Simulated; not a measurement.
## GaBiH2: a layer's gap in an electric field

A free-standing slab of GaBiH2, 4 atoms in a cell of 4.537 × 4.537 Å, 4.18 Å thick (chair type), built from a prototype, its stability not tested in these runs. The program: PBE+D3(BJ), PAW, 420 eV, 9×9×1 mesh. A field x is applied in the vacuum along the normal, atoms held; the gap is the least over mesh and band path.

| x (V/Å) | gap y (eV) |
| --- | --- |
| -0.20 | 0.294 |
| 0.10 | 0.315 |
| 0.20 | 0.322 |
| 0.35 | ? |

Question: Fit y = E0 + c1 x + c2 x² to the other rows, say what c1 and c2 tell, and predict the missing gap.

Answer: As many rows as coefficients, so the curve passes through them. y = 0.3080 + 0.07000 x + 0 x². The linear term, 0.070 eV per V/Å, needs a layer whose two sides differ, so that the two edge states have their centres apart along the normal; the quadratic term, 0 meV at the largest field, is too small for rows at 1 meV to fix. At x = 0.35 the fit asked for gives 0.333 eV. The run gave 0.331 eV, so the fit is 0.002 eV too high, small in itself but 5 % of the span of the series.

Spin-orbit coupling is left out, which matters for the bands of heavy elements.

Run times: 4 timed runs behind this (PBE+D3(BJ) single point; inputs of 4 atoms) took 24 to 25 s of wall time each, on one thread (processor not recorded). The program was a development build.
